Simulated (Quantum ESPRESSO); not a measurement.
CuO: equation of state with PBEsol

CuO:

```
Cu O
1.0
     3.42205    0.00000    0.00000
     0.00000    3.42205    0.00000
     0.00000    0.00000    4.26046
Cu O
2 2
Direct
  0.00000 0.50000 0.00000
  0.50000 0.00000 0.50000
  0.00000 0.00000 0.25000
  0.00000 0.00000 0.75000
```

Measurements of this composition are mostly on another form, of space group No. 15.

```yaml
Program: Quantum ESPRESSO 7.5
Task: equation of state
Functional: PBEsol
Potentials_or_basis: GBRV 1.5 PBEsol
Cutoff: 762 eV
Density_cutoff: 6095 eV
k_mesh: 7 × 7 × 5
Occupations: fermi-dirac, width 0.05 eV
Spin: no spin polarisation
Mixing_beta: 0.5
Most_SCF_iterations: 120
SCF_threshold: 8e-10 Ry
```

```json
{
 "Equilibrium volume": "11.66 Å³/atom (rough: see the caveat)",
 "Bulk modulus at fixed shape and positions": "146 GPa (rough)"
}
```

Energy against volume, from the lowest point:
```tsv
volume (Å³/atom)	energy (meV/atom)
11.725	0.00
11.974	3.46
12.224	11.09
12.473	22.42
12.722	36.99
12.972	54.47
13.221	74.49
```

All runs of the series together: 6.5 min on 1 thread of Arm Neoverse V2 (shared host).

Caveat: the minimum lies near or beyond the end of the volumes run; the cell was scaled at fixed shape and fractional positions, which overstates the stiffness of a crystal with free parameters, most of all of layers and chains; the run has no spin polarisation.
